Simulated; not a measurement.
## Be₂ZnTe₄S: computed properties

Level of theory: DFT PBE, scalar-relativistic, plane waves, PAW.

Cutoff 420 eV; k points 8×8×4 on the computed 8-atom cell (Γ-centred); Gaussian smearing, width 0.10 eV; no spin polarisation.

The structure is relaxed at this level of theory with its symmetry kept, and needn't be the ground state of this composition.

```yaml
crystal:
  lattice:
    - [3.76703, 0.00000, 0.00000]
    - [0.00000, 3.91951, 0.00000]
    - [0.00000, 0.00000, 13.69313]
  atoms:
    - { symbol: Be, position: [0.50000, 0.50000, 0.18566] }
    - { symbol: Be, position: [0.00000, 0.00000, 0.40008] }
    - { symbol: Zn, position: [0.00000, 0.00000, 0.00604] }
    - { symbol: Te, position: [0.50000, 0.00000, 0.29272] }
    - { symbol: Te, position: [0.00000, 0.50000, 0.50446] }
    - { symbol: Te, position: [0.50000, 0.00000, 0.86923] }
    - { symbol: Te, position: [0.50000, 0.50000, 0.68258] }
    - { symbol: S, position: [0.00000, 0.50000, 0.10623] }
```

| Quantity | Value |
| --- | --- |
| Space group | Pmm2 (No. 25) |
| Volume per atom | 170.5 bohr³ |
| Formation energy from the elements' standard states (uncorrected) | -0.235 eV/atom |
| Kohn–Sham band gap | none (metal) |
| Density of states at the Fermi level | 2.1 states/eV per cell |
| Orbital (Löwdin) character within 0.5 eV of the Fermi level | Te 5p 88 %, unprojected 6 % |
| Bader charge by site (e) | Be (1 in the cell) 1.55, Be (1 in the cell) 1.46, Zn (1 in the cell) 0.65, Te (1 in the cell) -1.43, Te (1 in the cell) -0.77, Te (1 in the cell) -0.29, Te (1 in the cell) 0.10, S (1 in the cell) -1.28 |

Spin-orbit coupling is left out, which matters for the bands of heavy elements.

The cell was found from a proposed guess, not taken from experiment. Löwdin shares on free-atom orbitals overweight diffuse shells.

Wall time of the runs with 8 atoms in the input, where recorded: PBE cell relaxation (2 runs), 5.4 to 16 min each; PBE single point, 11 min. They ran on one thread of Intel Xeon at 2.5 GHz (Skylake/Cascade Lake). Launch command: `dft run input.yaml --threads 1 --pin off --max-ram 2560MiB --backend cpu --events-out ev --progress --plain --runs-dir out`. This isn't a like-for-like benchmark. The hosts were shared with other jobs. The program was a development build.
